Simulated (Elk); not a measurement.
Eigenvalues along a path: a virtual crystal with nuclear charges 12.50, 34.00

```
cell (Å)
  0.0000 2.5681 2.5681
  2.5681 0.0000 2.5681
  2.5681 2.5681 0.0000
atom  nuclear charge  fractional position
  1  12.50  0.0000 0.0000 0.0000
  2  34.00  0.5000 0.5000 0.5000
```

The cell is a prototype at a set volume, not relaxed; it needn't be the stable phase.

Computed with Elk 11.2.3 (with local patches); functional PBE, scalar-relativistic. Settings: a Γ-centred 10×10×10 k mesh, Fermi–Dirac smearing of 0.054 eV, R·Kmax = 7.5, lmax = 8, sphere radii Z=12.50 2.31, Se 2.31 bohr, no spin polarisation. Methods: all-electron APW+lo with Dirac cores.

This run: nuclear charges 12.5 and 34.

Fractional nuclear charges stand for the mean of neighbouring elements (virtual-crystal approximation).

Elk's basis wasn't converged run by run.

Path points, in fractions of the reciprocal vectors: Γ (0.000, 0.000, 0.000), X (0.500, 0.000, 0.500), U (0.625, 0.250, 0.625), K (0.375, 0.375, 0.750), L (0.500, 0.500, 0.500), W (0.500, 0.250, 0.750). The distance column jumps between branches of the path. Levels in eV from the Fermi level; bands 9 to 18, counted from the lowest band of the run. The gap is zero.

```
# k(1/Å) point b9 b10 b11 b12 b13 b14 b15 b16 b17 b18
0.000 Γ -17.38 -3.27 -3.27 -3.27 -0.14 4.00 4.00 4.00 6.84 6.84
0.175 - -17.30 -3.85 -3.45 -3.45 0.52 3.55 4.32 4.32 5.25 6.94
0.350 - -17.07 -4.93 -3.90 -3.90 1.60 2.68 3.61 5.17 5.17 7.23
0.524 - -16.69 -6.04 -4.44 -4.44 0.93 1.82 4.16 6.25 6.25 7.69
0.699 - -16.22 -7.05 -4.94 -4.94 -0.45 1.10 5.85 7.37 7.37 8.30
0.874 - -15.73 -7.90 -5.32 -5.32 -1.57 0.57 7.67 8.42 8.42 8.99
1.049 - -15.34 -8.50 -5.57 -5.57 -2.27 0.25 9.35 9.35 9.37 9.59
1.223 X -15.18 -8.72 -5.65 -5.65 -2.51 0.14 9.79 9.79 9.85 10.24
1.367 - -15.17 -8.66 -6.09 -5.60 -2.16 0.50 8.29 9.46 9.79 11.51
1.512 - -15.16 -8.46 -6.93 -5.44 -1.57 1.56 6.91 8.69 8.80 11.60
1.656 U -15.18 -8.14 -7.70 -5.19 -1.01 3.09 5.71 7.68 7.82 10.19
2.405 K -15.18 -8.14 -7.70 -5.19 -1.01 3.09 5.71 7.68 7.82 10.19
2.567 - -15.29 -8.26 -7.63 -4.81 -0.34 4.59 4.67 6.47 7.36 8.76
2.729 - -15.56 -8.37 -6.99 -4.38 0.43 3.76 4.67 5.41 7.50 8.75
2.892 - -15.94 -8.02 -6.24 -3.94 1.30 3.27 3.94 4.53 6.43 9.99
3.054 - -16.38 -7.30 -5.42 -3.59 2.11 3.21 3.31 3.90 5.55 9.27
3.216 - -16.79 -6.30 -4.61 -3.38 2.02 3.56 3.62 3.67 4.87 7.78
3.378 - -17.11 -5.10 -3.91 -3.29 1.28 3.54 4.39 4.44 4.49 6.26
3.540 - -17.31 -3.91 -3.43 -3.27 0.40 3.80 4.09 4.27 5.72 6.33
3.702 Γ -17.38 -3.27 -3.27 -3.27 -0.14 4.00 4.00 4.00 6.84 6.84
3.879 - -17.30 -4.06 -3.33 -3.33 0.45 3.86 4.17 4.17 5.94 5.94
4.056 - -17.06 -5.54 -3.49 -3.49 1.07 4.14 4.14 4.14 5.51 5.51
4.232 - -16.69 -7.04 -3.68 -3.68 1.02 3.42 3.42 5.21 6.42 6.42
4.409 - -16.25 -8.34 -3.84 -3.84 0.77 2.78 2.78 5.66 7.28 7.85
4.585 - -15.85 -9.27 -3.96 -3.96 0.59 2.37 2.37 5.39 8.78 9.60
4.762 L -15.69 -9.62 -3.99 -3.99 0.53 2.23 2.23 5.28 9.62 11.32
4.906 - -15.65 -9.55 -4.40 -4.10 0.92 1.87 2.47 5.90 8.99 10.40
5.050 - -15.56 -9.34 -5.27 -4.41 1.31 1.56 3.33 7.17 7.85 9.18
5.194 - -15.42 -9.00 -6.17 -4.94 0.97 2.07 4.63 6.56 8.23 8.76
5.339 - -15.27 -8.54 -6.92 -5.62 0.90 2.58 5.36 5.57 8.29 9.96
5.483 - -15.16 -7.99 -7.42 -6.34 0.98 3.12 4.87 4.98 9.70 10.62
5.627 W -15.11 -7.59 -7.59 -6.81 1.04 3.47 4.61 4.61 10.83 10.83
5.780 - -15.12 -8.07 -7.01 -6.68 0.23 2.94 4.43 6.42 10.38 11.41
5.933 - -15.15 -8.43 -6.39 -6.34 -1.03 1.53 6.14 8.23 10.05 12.14
6.086 - -15.17 -8.65 -5.89 -5.87 -2.07 0.52 8.01 9.68 9.86 11.33
6.239 X -15.18 -8.72 -5.65 -5.65 -2.51 0.14 9.79 9.79 9.85 10.24
```

The Elk run behind this (2 atoms in its input) took 16 s of wall time on one thread of Intel Xeon 6975P-C (Granite Rapids). Launch command: `OMP_NUM_THREADS=1 elk`. The host was shared with other jobs, which can slow a run.
